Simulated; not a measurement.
Ti: energy change per atom and pressure as volume scale varies

Plane-wave DFT, scalar-relativistic PAW made under PBE with cores redone for the functional, no dispersion; the given relaxed cell is scaled uniformly, energy at zero smearing counts from the unscaled cell, pressure at the given Fermi-Dirac smearing is positive in compression. The results are calculated, by an electronic-structure code.

The cell before it is scaled or strained (space group P6/mmm, No. 191):
```
Ti
1.0
      4.5813     0.0000     0.0000
     -2.2906     3.9675     0.0000
      0.0000     0.0000     2.8320
Ti
3
Direct
  0.00000 0.00000 0.00000
  0.33333 0.66667 0.50000
  0.66667 0.33333 0.50000
```

Settings of every row: spin polarised no; functional PBE; wave cutoff 420 eV; smearing width 0.1 eV; k mesh 9x9x13.

Atom starting moment: 0 on all atoms.

Limits: the cell comes from a prototype or a list of computed structures and needn't be the stable phase.

| row | volume scale | V (Å³/atom) | energy change per atom (meV) | pressure (GPa) |
| --- | --- | --- | --- | --- |
| 1 | 0.88 | 15.099 | ? | ? |
| 2 | 0.92 | 15.786 | 42.21 | 10.82 |
| 3 | 0.96 | 16.472 | 9.53 | 4.92 |
| 4 | 1.04 | 17.845 | 9.74 | -4.05 |
| 5 | 1.08 | 18.531 | 35.48 | -7.43 |
| 6 | 1.12 | 19.217 | 74.5 | -10.22 |

Question: what energy change per atom and pressure should row 1 give?

Worked fit of energy change per atom. Take u = (V_r/V)^(2/3) − 1 with V_r = 17.845 Å³ an atom, which is twice the finite (Eulerian) strain; such expansions in the strain, on which the Birch-Murnaghan equation of state is built, carry the rest volume and the bulk modulus. The shown rows have u = 0.08517, 0.05482, 0, -0.02483, -0.04818. Least squares give energy change per atom = 9.841 − 717.672 × u + 12906.44 × u² meV; a straight line predicts inner rows, each left out in turn, worse (root mean square 25 against 0.31 meV). The rows lie off it by -0.13, 0.24, -0.10, -0.14, 0.12 (root mean square 0.15 meV). The withheld row has u = 0.11784, so the fit gives 9.841 − 717.672 × (0.11784) + 12906.44 × (0.11784)² = 104.49 meV.

The calculation gave 102.71 meV. The fit lies 1.78 meV (1.7 % of the value, 1.9 % of the column's range) above it; its largest miss of a shown row is 0.24 meV. This row lies beyond the range of the fit.

Worked fit of pressure. Take u = (V_r/V)^(2/3) − 1 with V_r = 17.845 Å³ an atom, which is twice the finite (Eulerian) strain; such expansions in the strain, on which the Birch-Murnaghan equation of state is built, carry the rest volume and the bulk modulus. The shown rows have u = 0.08517, 0.05482, 0, -0.02483, -0.04818. Least squares give pressure = −4.056 + 144.729 × u + 350.69 × u² GPa; a straight line predicts inner rows, each left out in turn, worse (root mean square 0.69 against 0.015 GPa). The rows lie off it by 0.01, -0.01, 0.01, 0.00, -0.01. The pressure vanishes at u = 0.0263, or V = 17.16 Å³ an atom, and there the bulk modulus at fixed shape and fractions is B = −V dP/dV = (2/3)(1 + u) dP/du = 112 GPa. Letting shape and atoms relax would as a rule lower it, by much in layered, chain or molecular crystals. The withheld row has u = 0.11784, so the fit gives −4.056 + 144.729 × (0.11784) + 350.69 × (0.11784)² = 17.87 GPa.

The calculation gave 17.92 GPa. The fit lies 0.05 GPa (0.18 % of the column's range) below it; its largest miss of a shown row is 0.01 GPa. This row lies beyond the range of the fit.

Run times: 7 timed runs behind this (PBE equation of state; inputs of 3 atoms) needed 5 to 8.5 s of wall time each (median 7.1 s), on one thread of Intel Xeon Platinum 8259CL (Skylake/Cascade Lake). Launch command: `dft run input.yaml --threads 1 --pin off --max-ram 3584MiB --backend cpu --events-out ev --progress --plain --runs-dir out`. The hosts were shared with other jobs. The program was a development build.
